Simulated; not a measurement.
Relaxing an invented Sc₇W structure

Level of theory: DFT PBE, scalar-relativistic, plane waves, PAW. Cutoff 420 eV, Gaussian smearing, Γ-centred meshes. Cell and atoms relax first on a coarse mesh, the cell is then made exact in the group found at 0.06 to 0.08 Å, and last on a converged mesh; the steps can't lower the symmetry of their start. No spin polarisation.

The guess for Sc₇W was proposed by analogy with related compounds (Fm-3m, No. 225). Its size is a guess.

Space group Fm-3m (No. 225). a = 8.960 Å, b = 8.960 Å, c = 8.960 Å, α = 90.00°, β = 90.00°, γ = 90.00°
```csv
atom,site,symmetry,x,y,z
Sc,4b,m-3m,0.5000,0.0000,0.0000
Sc,24d,m.mm,0.0000,0.7500,0.7500
W,4a,m-3m,0.0000,0.0000,0.0000
```

The zero of energy is the elements' standard structures at the same level; no fitted shifts are applied.

**Question.** What does it relax into?

**Answer.** The symmetry stays Fm-3m (No. 225). The volume per atom shrinks by 0.7 %, from 22.5 to 22.3 Å³. The shortest distance goes from 3.17 Å (Sc–W and Sc–Sc) to 3.16 Å (Sc–W and Sc–Sc). Conventional cell: a = 8.938 Å. Sc on a site of symmetry m-3m is surrounded by 12 Sc at 3.16 Å; Sc on a site of symmetry mmm has 10 Sc at 3.16 Å and 2 W at 3.16 Å; W is surrounded by 12 Sc at 3.16 Å.

```yaml
crystal:
  lattice:
    - [0.00000, 4.46904, 4.46904]
    - [4.46904, 0.00000, 4.46904]
    - [4.46904, 4.46904, 0.00000]
  atoms:
    - { symbol: Sc, position: [0.50000, 0.50000, 0.50000] }
    - { symbol: Sc, position: [0.50000, 0.00000, 0.00000] }
    - { symbol: Sc, position: [0.00000, 0.50000, 0.00000] }
    - { symbol: Sc, position: [0.00000, 0.00000, 0.50000] }
    - { symbol: Sc, position: [0.00000, 0.50000, 0.50000] }
    - { symbol: Sc, position: [0.50000, 0.00000, 0.50000] }
    - { symbol: Sc, position: [0.50000, 0.50000, 0.00000] }
    - { symbol: W, position: [0.00000, 0.00000, 0.00000] }
```

**Question.** How does it come out in energy, and is it a metal?

**Answer.** The formation energy is +0.18 eV/atom and the gap on the 6×6×6 mesh of the 8-atom cell is 0 eV (a metal).

It can't be a ground state, since the elements alone are lower.

The last run used Gaussian smearing of 0.10 eV. Spin–orbit coupling, which can matter for W, is left out. Symmetry constrained the relaxation, so the result can be a saddle point. Another cell of the same search, in P-3m1, lies 77 meV/atom lower, so this cell isn't the stable form at this level.

Wall times, where recorded: PBE single point (8 atoms), 15 s; PBE cell relaxation (3 runs, 8 to 16 atoms), 4.8 s to 13 min each. They ran on one thread of Intel Xeon 6975P-C (Granite Rapids). Launch command: `dft run input.yaml --threads 1 --pin off --max-ram 2560MiB --backend cpu --events-out ev --progress --plain --runs-dir out`. Each time covers all that its run computed. The hosts were shared with other jobs. The program was a development build.
